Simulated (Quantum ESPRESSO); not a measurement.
Al2P in Quantum ESPRESSO: the effect of functional

Al2P:

```
Al P
1.0
     2.52104   -1.69577    0.00000
     2.52104    1.69577    0.00000
    -0.48326    0.00000    5.01887
Al P
2 1
Direct
  0.75000 0.75000 0.75000
  0.25000 0.25000 0.25000
  0.50000 0.50000 0.00000
```

The cell was built by a generator and needn't be a form met in nature.

Alike in all runs:

- Program: Quantum ESPRESSO 7.5
- Task: phonons
- k mesh: 6 × 6 × 4
- Occupations: cold, width 0.2 eV
- Spin: no spin polarisation

Each run relaxes the cell or the atoms first.

```tsv
functional	potentials or basis	cutoff	relaxed volume (Å³/atom)	highest phonon frequency (cm⁻¹)
LDA	PseudoDojo 0.4.1 SR LDA standard	653 eV	?	?
PBE	PseudoDojo 0.4.1 SR PBE standard	599 eV	17.87	367
RPBE	PseudoDojo 0.4.1 SR PBE standard	599 eV	17.96	362
revPBE	PseudoDojo 0.4.1 SR PBE standard	599 eV	17.93	363
AM05	PseudoDojo 0.4.1 SR PBE standard	599 eV	17.36	400
```

Q: What does the run with functional LDA give?

A: Relaxed volume 17.10 Å³/atom; highest phonon frequency 383 cm⁻¹.

Caveats: all runs use coarse meshes; the mesh is thin for the phonons of a metal; the volume moved by over 15 % at a fixed basis, so the end points are rough; the layers were relaxed without a dispersion term, so their spacing and the soft interlayer modes are unreliable; the cell relaxed to another space group than the one typed; the potentials were made for another functional, which shifts forces and pressure (some runs).

Wall time of the runs: AM05 phonon run, 6.1 min; PBE phonon run, 6.2 min; revPBE phonon run, 7.2 min; LDA phonon run, 7.4 min; RPBE phonon run, 8.2 min. They ran on one thread of Intel Xeon Platinum 8375C (Ice Lake). The times give a sense of scale, and aren't a controlled comparison. The hosts were shared, so the times are rough.
